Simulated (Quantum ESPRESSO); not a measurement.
# KF (Carobbiite): from the cell to the phonon bands, part 3 of 5

Wanted: phonon bands, density of states and zone-centre response of KF (Carobbiite).

Quantum ESPRESSO 7.5; DFT LDA, scalar-relativistic, plane waves, PseudoDojo norm-conserving pseudopotentials.

So far, highest frequency (cm⁻¹): step 7 (interpolated phonon bands) 340.

**9. Zone-centre analysis**

A rigid shift of the crystal must cost nothing, but grids and finite bases break this; the acoustic sum rule is imposed before the matrix is diagonalised again. With Born charges the intensities follow, and the static dielectric tensor.

Contents of dynmat.in:

```
&INPUT
  fildyn = 'x.dyn1'
  asr    = 'simple'
  fileig = 'dynmat.eig'
  lperm  = .true.
/
```

The run is started by

```bash
$ dynmat.x -in dynmat.in > dynmat.out
```

Output:

```text
[banner, memory and clock lines left out]
Program DYNMAT v.7.5

     Reading Dynamical Matrix from file x.dyn1
     ...Force constants read
     ...epsilon and Z* read
     A direction for q was not specified:TO-LO splitting will be absent

     Polarizability (A^3 units)
     multiply by 0.732540 for Clausius-Mossotti correction
         2.990816    0.000000    0.000000
         0.000000    2.990816   -0.000000
         0.000000    0.000000    2.990816

     IR activities are in (D/A)^2/amu units

# mode   [cm-1]    [THz]      IR
    1      0.00    0.0000    0.0000
    2      0.00    0.0000    0.0000
    3      0.00    0.0000    0.0000
    4    211.00    6.3255    2.3900
    5    211.00    6.3255    2.3900
    6    211.00    6.3255    2.3900

Electronic dielectric permittivity tensor (relative, adimensional)
         2.095340    0.000000    0.000000
         0.000000    2.095340   -0.000000
         0.000000    0.000000    2.095340

 ... with zone-center polar mode contributions
         5.432276    0.000000    0.000000
         0.000000    5.432276    0.000000
         0.000000    0.000000    5.432276
```

Elapsed: 0.47 s, on 1 thread of Arm Neoverse V2, shared host.

Read from the output:

```
highest optical zone-centre mode (no LO-TO term) : 211 cm⁻¹
lowest optical zone-centre mode                  : 211 cm⁻¹
mean static dielectric constant                  : 5.432
```

Unit eigenvectors of the mass-weighted matrix after the sum rule; no LO-TO term. The modes at Γ (shares of kinetic energy by element, %):

| mode | frequency (cm⁻¹) | symmetry | K % | F % |
| --- | --- | --- | --- | --- |
| 1 | 0.0 | acoustic | 67 | 33 |
| 2 | 0.0 | acoustic | 67 | 33 |
| 3 | 0.0 | acoustic | 67 | 33 |
| 4 | 211.0 | T1u | 33 | 67 |
| 5 | 211.0 | T1u | 33 | 67 |
| 6 | 211.0 | T1u | 33 | 67 |

Displacements in mode 5 (211.0 cm⁻¹), the largest set to 1:
```
K1   0.00  0.00 -0.49
F2   0.00  0.00  1.00
```

Degenerate modes summed, no LO-TO term. Infrared lines, with heights relative to the strongest:

| position (cm⁻¹) | lines merged | label | IR intensity, relative |
| --- | --- | --- | --- |
| 211 | 3 | T1u | 100 |

Static dielectric tensor (ions relaxed, fixed cell):

```
5.43 0.00 0.00
0.00 5.43 0.00
0.00 0.00 5.43
```

The rule moves no optical mode by more than 0.1 cm⁻¹.

**10. Sum rules set otherwise (asr crystal)**

The rule can be imposed in more than one way; the choices should agree where the raw error is small.

Contents of dynmat.in:

```
&INPUT
  fildyn = 'x.dyn1'
  asr    = 'crystal'
  fileig = 'dynmat.eig'
  lperm  = .true.
/
```

The run is started by

```bash
$ dynmat.x -in dynmat.in > dynmat.out
```

Output:

```text
[banner, memory and clock lines left out]
Program DYNMAT v.7.5

     Reading Dynamical Matrix from file x.dyn1
     ...Force constants read
     ...epsilon and Z* read
     Acoustic Sum Rule: || Z*(ASR) - Z*(orig)|| =    9.077033E-05
     Acoustic Sum Rule: ||dyn(ASR) - dyn(orig)||=    5.095038E-05
     A direction for q was not specified:TO-LO splitting will be absent

     Polarizability (A^3 units)
     multiply by 0.732540 for Clausius-Mossotti correction
         2.990816    0.000000    0.000000
         0.000000    2.990816   -0.000000
         0.000000    0.000000    2.990816

     IR activities are in (D/A)^2/amu units

# mode   [cm-1]    [THz]      IR
    1      0.00    0.0000    0.0000
    2      0.00    0.0000    0.0000
    3      0.00    0.0000    0.0000
    4    210.97    6.3246    2.3900
    5    210.97    6.3246    2.3900
    6    210.97    6.3246    2.3900

Electronic dielectric permittivity tensor (relative, adimensional)
         2.095340    0.000000    0.000000
         0.000000    2.095340   -0.000000
         0.000000    0.000000    2.095340

 ... with zone-center polar mode contributions
         5.433193    0.000000    0.000000
         0.000000    5.433193    0.000000
         0.000000    0.000000    5.433193
```

Wall time 0.47 s (1 thread).

Read from the output:

```yaml
highest_optical_zone_centre_mode_no_lo_to_term: 211.0 cm⁻¹
lowest_optical_zone_centre_mode: 211.0 cm⁻¹
mean_static_dielectric_constant: 5.433
```

Zone-centre frequencies as printed; negative means imaginary. Modes:

| mode | frequency (cm⁻¹) |
| --- | --- |
| 1 | 0 |
| 2 | 0 |
| 3 | 0 |
| 4 | 211 |
| 5 | 211 |
| 6 | 211 |

Against the first rule no mode moves by more than 0.1 cm⁻¹.

**11. Sum rules set otherwise: a sum rule for molecules or wires on a crystal**

This rule also removes rotations, which suits wires and not a crystal; it is tried to see the harm.

Contents of dynmat.in:

```
&INPUT
  fildyn = 'x.dyn1'
  asr    = 'one-dim'
  fileig = 'dynmat.eig'
  lperm  = .true.
/
```

The run is started by

```bash
$ dynmat.x -in dynmat.in > dynmat.out
```

Output:

```text
[banner, memory and clock lines left out]
Program DYNMAT v.7.5

     Reading Dynamical Matrix from file x.dyn1
     ...Force constants read
     ...epsilon and Z* read
asr rotation axis in 1D system=    3
     Acoustic Sum Rule: || Z*(ASR) - Z*(orig)|| =    1.627565E+00
     Acoustic Sum Rule: ||dyn(ASR) - dyn(orig)||=    8.613947E-02
     A direction for q was not specified:TO-LO splitting will be absent

     Polarizability (A^3 units)
     multiply by 0.732540 for Clausius-Mossotti correction
         2.990816    0.000000    0.000000
         0.000000    2.990816   -0.000000
         0.000000    0.000000    2.990816

     IR activities are in (D/A)^2/amu units

# mode   [cm-1]    [THz]      IR
    1     -0.00   -0.0000    0.0000
    2      0.00    0.0000    0.0000
    3      0.00    0.0000    0.0000
    4      0.00    0.0000    0.0000
    5    210.97    6.3246    2.3900
    6    210.97    6.3246    2.3900

Electronic dielectric permittivity tensor (relative, adimensional)
         2.095340    0.000000    0.000000
         0.000000    2.095340   -0.000000
         0.000000    0.000000    2.095340

 ... with zone-center polar mode contributions
         3.764266   -1.668926   -0.000000
        -1.668926    3.764266    0.000000
        -0.000000    0.000000    5.433193
```

Run time: 0.47 s. Hardware: 1 thread.

The run ended normally, but on settings that are not sound.

The fault: a sum rule for molecules or wires on a crystal; 1 optical mode is projected out to zero frequency, as if it were a rotation, and the static dielectric tensor is spoilt.

For a crystal the rule has to be 'simple' or 'crystal'.

Zone-centre frequencies as printed; negative means imaginary. Modes:

| mode | frequency (cm⁻¹) |
| --- | --- |
| 1 | 0 |
| 2 | 0 |
| 3 | 0 |
| 4 | 0 |
| 5 | 211 |
| 6 | 211 |

**12. Modes along a direction of q (1 0 0)**

A longitudinal polar mode sets up a macroscopic field that stiffens it; the term hangs on the direction from which q goes to zero.

Contents of dynmat.in:

```
&INPUT
  fildyn = 'x.dyn1'
  asr    = 'simple'
  fileig = 'dynmat.eig'
  q(1)   = 1.0
  q(2)   = 0.0
  q(3)   = 0.0
/
```

The run is started by

```bash
$ dynmat.x -in dynmat.in > dynmat.out
```

Output:

```text
[banner, memory and clock lines left out]
Program DYNMAT v.7.5

     Reading Dynamical Matrix from file x.dyn1
     ...Force constants read
     ...epsilon and Z* read

     Polarizability (A^3 units)
     multiply by 0.732540 for Clausius-Mossotti correction
         2.990816    0.000000    0.000000
         0.000000    2.990816   -0.000000
         0.000000    0.000000    2.990816

     IR activities are in (D/A)^2/amu units

# mode   [cm-1]    [THz]      IR
    1     -0.00   -0.0000    0.0000
    2      0.00    0.0000    0.0000
    3      0.00    0.0000    0.0000
    4    211.00    6.3255    2.3900
    5    211.00    6.3255    2.3900
    6    339.73   10.1849    2.3900
```

Wall time 0.47 s (1 thread).

This step gave:

* highest mode moved by the LO-TO term: 339.7 cm⁻¹

Zone-centre frequencies as printed; negative means imaginary. Modes:

| mode | frequency (cm⁻¹) |
| --- | --- |
| 1 | 0 |
| 2 | 0 |
| 3 | 0 |
| 4 | 211 |
| 5 | 211 |
| 6 | 339.7 |

The field moves one mode, from 211 to 340 cm⁻¹; the others stay.

**13. The dispersion under another sum rule (asr simple)**

The sum rule corrects the force constants themselves, so it can shift branches at any wavevector, low ones most.

Contents of matdyn.in:

```
&INPUT
  asr              = 'simple'
  flfrc            = 'x.fc'
  flfrq            = 'x.freq'
  flvec            = 'x.modes'
  q_in_band_form   = .true.
  q_in_cryst_coord = .true.
/
8
  0.0000000   0.0000000   0.0000000   8  ! GAMMA
  0.0000000   0.5000000   0.5000000   8  ! X
  0.0000000   0.6250000   0.3750000   1  ! U
 -0.3750000   0.3750000  -0.0000000   8  ! K
  0.0000000   0.0000000   0.0000000   8  ! GAMMA
 -0.0000000   0.5000000  -0.0000000   8  ! L
 -0.2500000   0.5000000   0.2500000   8  ! W
  0.0000000   0.5000000   0.5000000   1  ! X
```

The run is started by

```bash
$ matdyn.x -in matdyn.in > matdyn.out
```

Output:

```text
[banner, memory and clock lines left out]
Program MATDYN v.7.5

 mass for atomic type   1 not given; uses mass from file x.fc
 mass for atomic type   2 not given; uses mass from file x.fc
```

Wall time 0.5 s (1 thread).

At the labelled points the branches move by no more than 0.2 cm⁻¹.

**14. Self-consistent run for the response, volume × 0.97**

Bonds stiffen under compression, so frequencies follow the volume; the atoms are not relaxed anew.

Contents of scf.in:

```
&CONTROL
  calculation = 'scf'
  prefix      = 'x'
  outdir      = './tmp'
  pseudo_dir  = './pseudo'
  tprnfor     = .true.
  tstress     = .true.
/
&SYSTEM
  ibrav       = 2
  celldm(1)   = 9.64923717
  nat         = 2
  ntyp        = 2
  ecutwfc     = 92.0
  occupations = 'fixed'
  nbnd        = 10
/
&ELECTRONS
  conv_thr         = 1.0d-12
  mixing_beta      = 0.7
  electron_maxstep = 100
/
ATOMIC_SPECIES
 K      39.0983  K.upf
 F      18.9984  F.upf
ATOMIC_POSITIONS crystal
 K      0.000000000   0.000000000   0.000000000
 F      0.500000000   0.500000000   0.500000000
K_POINTS automatic
 8 8 8 0 0 0
```

The run is started by

```bash
$ OMP_NUM_THREADS=1 mpirun -n 4 pw.x -nk 4 -in scf.in > scf.out
```

Output:

```text
[banners, grids, parts of the stress and lines that vanish by symmetry left out]
[banner, memory and clock lines left out]
Program PWSCF v.7.5

[...]
kinetic-energy cutoff     =      92.0000  Ry
     charge density cutoff     =     368.0000  Ry
     scf convergence threshold =      1.0E-12
[...]
Exchange-correlation= SLA  PW   NOGX NOGC
                           (   1   4   0   0   0   0   0)
[...]
48 Sym. Ops., with inversion, found
[...]
number of k points=    29
[...]
End of self-consistent calculation
[...]
highest occupied, lowest unoccupied level (ev):     2.1333    8.7096
!    total energy              =    -109.23265823 Ry
[...]
convergence has been achieved in  11 iterations
[...]
atom    1 type  1   force =     0.00000000    0.00000000    0.00000000
     atom    2 type  2   force =     0.00000000    0.00000000    0.00000000
     Total force =     0.000000     Total SCF correction =     0.000000
[...]
total   stress  (Ry/bohr**3)                   (kbar)     P=       14.37
[...]
XML data file, charge density, pseudopotentials, collected wavefunctions
```

The job ended after 6 s (4 MPI ranks).

Numbers from this step:

```yaml
volume_per_atom: 16.64 Å³
pressure: 1.437 GPa
gap_on_the_k_mesh: 6.576 eV
```

(Continued in part 4 of 5.)

[Host names and launcher messages were left out of these logs when they were recorded.]

[Logs are printed without paths, hosts, clocks, repeated set-up lines and the standing remarks that a program may print on its own settings, such as how far it seeks lower states.]

[Hosts, paths, dates, database ids (printed as entryN), source tags and the programs' standing remarks are cut or masked in the printed files.]
